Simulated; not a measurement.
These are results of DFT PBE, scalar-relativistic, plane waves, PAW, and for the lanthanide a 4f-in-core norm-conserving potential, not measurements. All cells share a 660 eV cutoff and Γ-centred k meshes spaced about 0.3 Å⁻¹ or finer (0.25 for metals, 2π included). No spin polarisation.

All energies are static (0 K, no zero-point motion).

Two relaxed structures of PrPb5:

A. Space group F-43m (No. 216), cubic, a = 9.231 Å. Pr is surrounded by 16 Pb at 3.83–4.00 Å; Pb on a site of symmetry 3m is surrounded by 6 Pb at 3.26–3.27 Å, 3 Pr at 3.83 Å and 3 Pb at 3.83 Å; around Pb on a site of symmetry -43m lie 12 Pb at 3.83 Å and 4 Pr at 4.00 Å.

B. Space group P6/mmm (No. 191), hexagonal, a = 6.418 Å, c = 5.800 Å. Around Pr lie 6 Pb at 3.71 Å and 12 Pb at 4.33 Å; around Pb on a site of symmetry -6m2 lie 6 Pb at 3.44 Å, 3 Pr at 3.71 Å and 3 Pb at 3.71 Å; Pb on a site of symmetry mmm has 4 Pb at 3.21 Å and 4 Pb at 3.44 Å.

**Question.** Which would you expect to be lower, and how large is the difference?

**Answer.** A is lower, by 76 meV/atom. A has space group F-43m (No. 216), 32.8 Å³/atom and no gap on its mesh; B has the CaCu5 type, space group P6/mmm (No. 191), 34.5 Å³/atom and no gap. Counting all near atoms (those within 1.25 times the shortest distance at each site; a plus sign parts nearer from farther groups; a slash parts the counts of unlike sites), A has Pr 16, Pb 6+6/16 and B has Pr 6+12, Pb 8/12. The denser one is the lower, and pressure would at first widen the difference. Both come from trial cells of a structure search, whose lowest cell (P6/mmm, 31.5 Å³/atom) lies 112 meV/atom below the lower of the two.

Spin–orbit coupling, which can matter for Pb, is left out. Cells relaxed within their symmetry can be saddle points. Some candidate types were left out of the draw beforehand, so a known form may be missing.

The lanthanide is trivalent by construction, without f bands, f moments or other valences.

Cost: 3 of the runs behind this (PBE cell relaxation; inputs of 6 atoms) took 57 s to 1.9 min of wall time each, on one thread of Intel Xeon Platinum 8488C (Sapphire Rapids). Launch command: `dft run input.yaml --threads 1 --pin off --max-ram 2816MiB --backend cpu --events-out ev --progress --plain --runs-dir out`. The hosts were shared, and the program was a development build.
